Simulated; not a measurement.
# Rb$_{3}$Sb: from a first guess to the relaxed D03 type

First guess:

```yaml
crystal:
  lattice:
    - [0.00000, 4.05633, 4.05633]
    - [4.05633, 0.00000, 4.05633]
    - [4.05633, 4.05633, 0.00000]
  atoms:
    - { symbol: Sb, position: [0.00000, 0.00000, 0.00000] }
    - { symbol: Rb, position: [0.50000, 0.50000, 0.50000] }
    - { symbol: Rb, position: [0.25000, 0.25000, 0.25000] }
    - { symbol: Rb, position: [0.75000, 0.75000, 0.75000] }
```

These are results of DFT, PBE, PAW with the program's default frozen-core files, scalar-relativistic, not measurements.

Cell and atoms relax within the symmetry of the start on a 9×9×9 k mesh with 0.08 eV Fermi–Dirac smearing.

The start is built from a prototype, known or not as a phase of this compound; the cutoff is 420 eV.

No spin–orbit coupling, which matters for the heavy atoms here.

**Question.** What is the pressure of the first guess?

**Answer.** 6.34 GPa.

**Question.** What does it relax to?

**Answer.** a = 8.966 Å, b = 8.966 Å, c = 8.966 Å, α = 90.00°, β = 90.00°, γ = 90.00° (conventional cell), 45.05 Å³ per atom:
```
CELL_PARAMETERS angstrom
0.00000 4.48316 4.48316
4.48316 0.00000 4.48316
4.48316 4.48316 0.00000
ATOMIC_POSITIONS crystal
Sb 0.00000 0.00000 0.00000
Rb 0.50000 0.50000 0.50000
Rb 0.25000 0.25000 0.25000
Rb 0.75000 0.75000 0.75000
```

**Question.** How much energy does the relaxation release?

**Answer.** 177 meV/atom.

The run behind this (4 atoms in its input) needed 29 s of wall time on one thread (processor not recorded). The program was a development build.
